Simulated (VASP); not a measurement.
The system is CdAu.

```
Cd Au
1.0
     0.00000    2.55280    2.55280
     2.55280    0.00000    2.55280
     2.55280    2.55280    0.00000
Cd Au
1 1
Direct
  0.00000 0.00000 0.00000
  0.50000 0.50000 0.50000
```

The cell was built by a generator and needn't be a form met in nature.

Program: VASP 6.6.1. Alike in all runs: task single point; no spin polarisation; cell as given; k mesh 6 × 6 × 6; cutoff (eV) 520; smearing methfessel-paxton 0.0687 eV.

Task: Order these runs on this cell by their pressure, lowest first.
A. level LDA; potentials or basis VASP PAW LDA potentials, release 64 (Cd, Au)
B. level revPBE; potentials or basis VASP PAW PBE potentials, release 64 (Cd, Au)
C. level PBE; potentials or basis VASP PAW PBE potentials, release 64 (Cd, Au)

Result: A (35.8 GPa), C (49.1 GPa), B (52.1 GPa).

Caveats: the pressure on the cell as given is tens of GPa; the PAW data sets were made with another functional, which shifts forces and pressure a little (some runs).

Not every run made on this cell is shown here.

Wall time of the runs with 2 atoms in the input: LDA single point, 13 s; revPBE single point, 16 s; PBE single point, 26 s. They ran on one MPI rank of AMD EPYC 7R43 (Zen 3). Launch command: `mpirun -np 1 vasp_std > vasp.out`. The times give a sense of scale, and aren't a controlled comparison. The hosts were shared, so the times are rough.
